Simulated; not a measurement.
What a trial cell of RuW₃ relaxes into

Level of theory: DFT PBE, scalar-relativistic, plane waves, PAW. Cutoff 420 eV, Γ-centred k mesh, Gaussian smearing, no spin polarisation in the final step.

The start puts RuW₃ on the ReO3 structure type (Pm-3m, No. 221), with Ru in place of Re, W in place of O, at a guessed volume.

```yaml
crystal:
  lattice:
    - [4.25557, 0.00000, 0.00000]
    - [0.00000, 4.25557, 0.00000]
    - [0.00000, 0.00000, 4.25557]
  atoms:
    - { symbol: Ru, position: [0.00000, 0.00000, 0.00000] }
    - { symbol: W, position: [0.50000, 0.00000, 0.00000] }
    - { symbol: W, position: [0.00000, 0.50000, 0.00000] }
    - { symbol: W, position: [0.00000, 0.00000, 0.50000] }
```

Cell and atoms relax at zero pressure; the relaxation can't lower the symmetry of the start. After a coarse first stage the cell is made exact in the group found at 0.06 Å.

Formation energies are uncorrected and refer to the elements' standard structures at the same level.

(1) What does it relax into?

(2) What are its volume, energy, density and gap?

Answers

(1) It keeps Pm-3m (No. 221). The result has the ReO3 structure. Conventional cell: a = 4.715 Å. Ru is coordinated by 6 W at 2.36 Å; around W lie 2 Ru at 2.36 Å.

Space group Pm-3m (No. 221). a = 4.715 Å, b = 4.715 Å, c = 4.715 Å, α = 90.00°, β = 90.00°, γ = 90.00°
```csv
atom,site,symmetry,x,y,z
Ru,1a,m-3m,0.0000,0.0000,0.0000
W,3d,4/mm.m,0.5000,0.0000,0.0000
```

(2) The volume per atom is 26.21 Å³. The density is 10.34 g/cm³. The energy over the elements is 2.88 eV/atom and the gap on the 10×10×10 mesh is 0 eV (a metal).

The final run used a 10×10×10 mesh on its 4-atom cell and 0.10 eV smearing. The k mesh leaves about 4 meV/atom of noise in metals. Spin–orbit coupling is left out. A structure relaxed within its symmetry needn't be a true minimum.

Cost: 3 runs of about 0.49 core-minutes in all, on Intel Xeon 6975P-C (Granite Rapids) (shared hosts).